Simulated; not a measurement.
Level of theory: DFT PBE, scalar-relativistic, plane waves, PAW. Cutoff 420 eV, Γ-centred meshes of about 0.25 Å⁻¹ or finer for metals and 0.3 Å⁻¹ for insulators (2π included), Gaussian smearing. No spin polarisation.

These are static total energies at zero pressure.

Compare these two cells of Li₆ZrN, each relaxed at this level.

A.

```cif
data_structure
_symmetry_space_group_name_H-M 'P4/nmm:1'
_symmetry_Int_Tables_number 129
_cell_length_a 3.2168
_cell_length_b 3.2168
_cell_length_c 27.7553
_cell_angle_alpha 90.000
_cell_angle_beta 90.000
_cell_angle_gamma 90.000
_cell_volume 287.21
loop_
_atom_site_label
_atom_site_type_symbol
_atom_site_symmetry_multiplicity
_atom_site_Wyckoff_symbol
_atom_site_fract_x
_atom_site_fract_y
_atom_site_fract_z
_atom_site_occupancy
Li1 Li 2 c 0.00000 0.50000 0.82031 1
Li2 Li 2 c 0.00000 0.50000 0.67734 1
Li3 Li 2 c 0.50000 0.00000 0.88690 1
Li4 Li 2 c 0.50000 0.00000 0.74738 1
Li5 Li 2 c 0.50000 0.00000 0.60633 1
Li6 Li 2 c 0.50000 0.00000 0.46488 1
Zr1 Zr 2 c 0.50000 0.00000 0.04000 1
N1 N 2 c 0.50000 0.00000 0.95994 1
```

B.

```cif
data_structure
_symmetry_space_group_name_H-M 'I4/mmm'
_symmetry_Int_Tables_number 139
_cell_length_a 7.5759
_cell_length_b 7.5759
_cell_length_c 4.4584
_cell_angle_alpha 90.000
_cell_angle_beta 90.000
_cell_angle_gamma 90.000
_cell_volume 255.89
loop_
_atom_site_label
_atom_site_type_symbol
_atom_site_symmetry_multiplicity
_atom_site_Wyckoff_symbol
_atom_site_fract_x
_atom_site_fract_y
_atom_site_fract_z
_atom_site_occupancy
Li1 Li 8 h 0.68239 0.68239 0.00000 1
Li2 Li 4 d 0.00000 0.50000 0.25000 1
Zr1 Zr 2 a 0.00000 0.00000 0.00000 1
N1 N 2 b 0.00000 0.00000 0.50000 1
```

**Question.** Which would you expect to be lower, and how large is the difference?

**Answer.** A is lower, by 0.31 eV/atom. A has space group P4/nmm (No. 129), 18.0 Å³/atom and no gap on its mesh; B has space group I4/mmm (No. 139), 16.0 Å³/atom and no gap. Counting Li or Zr atoms around N (for each partner element, those within 1.25 times its shortest distance or 1.15 times the sum of covalent radii, where it is the nearest in units of that sum or under 1.3), A and B both have N 6. The lower one is the more open, so pressure narrows the difference. Both come from trial cells of a structure search.

Trial moments fell under 0.15 μB along the way in P4/nmm and I4/mmm; another start might hold them. With atoms moved at random, A came back. B had no clear such test and can be a saddle point.

Wall times with 8 to 16 atoms in the input, where recorded: PBE single point (2 runs), 12 to 42 s each; PBE cell relaxation (2 runs), 37 s to 6.3 min each. They ran on one thread of Intel Xeon Platinum 8259CL (Skylake/Cascade Lake). Launch command: `dft run input.yaml --threads 1 --pin off --max-ram 2560MiB --backend cpu --events-out ev --progress --plain --runs-dir out`. The times give a sense of scale, and aren't a controlled comparison. The hosts were shared, and the program was a development build.
